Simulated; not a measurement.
## Be4Os: competing structures

These are results of DFT PBE, scalar-relativistic, plane waves, PAW, not measurements. All cells share a 420 eV cutoff and Γ-centred k meshes spaced at most about 0.3 Å⁻¹ (about 0.25 or finer for metals, 2π included). No spin polarisation.

The zero of energy is the elements' standard structures at the same level; no fitted shifts are applied.

These are static total energies at zero pressure. Only the structures computed here compete, so a lower one can exist. These runs have no spin–orbit coupling, which can matter for Os.

Invented guesses were relaxed alike, and ends that match in structure were merged. ΔE counts from the first row. Coordination counts all near atoms (those within 1.25 times the shortest distance at each site; a plus sign parts nearer from farther groups). The ends were matched against large subsets of the Crystallography Open Database and the Materials Project, so a missing match doesn't prove that a structure is unreported.

```csv
#,reached from,type and space group,atoms,Å³/atom,coordination,ΔE (meV/atom),gap on mesh (eV),in databases,checks
1,"a relaxed cell, shaken at random and relaxed again",I4/m (No. 87),5,9.6,"Be 12, Os 12",0,0.00,no match,no imaginary mode at Γ (other wave vectors untested)
2,"Sn4Au type (Ccce), changed on relaxing",I4/mmm (No. 139),5,9.3,"Be 9, Os 8+8",163,0.00,no match,-
3,random cell,I4/mmm (No. 139),5,11.5,"Be 2+5, Os 12",291,0.00,no match,-
```

The lowest: Space group I4/m (No. 87), tetragonal, a = 5.565 Å, c = 3.093 Å. Around Be lie 2 Be at 2.25 Å, 3 Os at 2.34–2.45 Å and 7 Be at 2.40–2.59 Å; Os is surrounded by 12 Be at 2.34–2.45 Å and 2 Os at 3.09 Å. Its energy over the elements is −0.17 eV/atom. It lies below the elements, which doesn't yet make it stable against other compounds or structures. An observed structure of this formula, if there is one, may be missing.

```cif
data_structure
_symmetry_space_group_name_H-M 'I4/m'
_symmetry_Int_Tables_number 87
_cell_length_a 5.5649
_cell_length_b 5.5649
_cell_length_c 3.0926
_cell_angle_alpha 90.000
_cell_angle_beta 90.000
_cell_angle_gamma 90.000
_cell_volume 95.77
loop_
_atom_site_label
_atom_site_type_symbol
_atom_site_symmetry_multiplicity
_atom_site_Wyckoff_symbol
_atom_site_fract_x
_atom_site_fract_y
_atom_site_fract_z
_atom_site_occupancy
Be1 Be 8 h 0.88998 0.29528 0.50000 1
Os1 Os 2 a 0.00000 0.00000 0.00000 1
```

The second: Space group I4/mmm (No. 139), tetragonal, a = 5.022 Å, c = 3.678 Å. Be has 1 Be at 1.99 Å, 2 Be at 2.15 Å, 4 Be at 2.31 Å, 2 Os at 2.38 Å and 2 Os at 2.70 Å; Os is surrounded by 8 Be at 2.38 Å and 8 Be at 2.70 Å. Counting all near atoms, the first has Be 12, Os 12 and the second has Be 9, Os 8+8. Shaken at random and relaxed again, row 2 falls into row 1, 163 meV/atom lower, so it is a saddle point or a shallow minimum. Cells without such a test can be saddle points.

```
Be Os
1.0
    -2.51108    2.51108    1.83891
     2.51108   -2.51108    1.83891
     2.51108    2.51108   -1.83891
Be Os
4 1
Direct
  0.19792 0.50000 0.69792
  0.50000 0.19792 0.69792
  0.50000 0.80208 0.30208
  0.80208 0.50000 0.30208
  0.00000 0.00000 0.00000
```

Some types were kept out of the candidates beforehand, so the set may lack a known form.
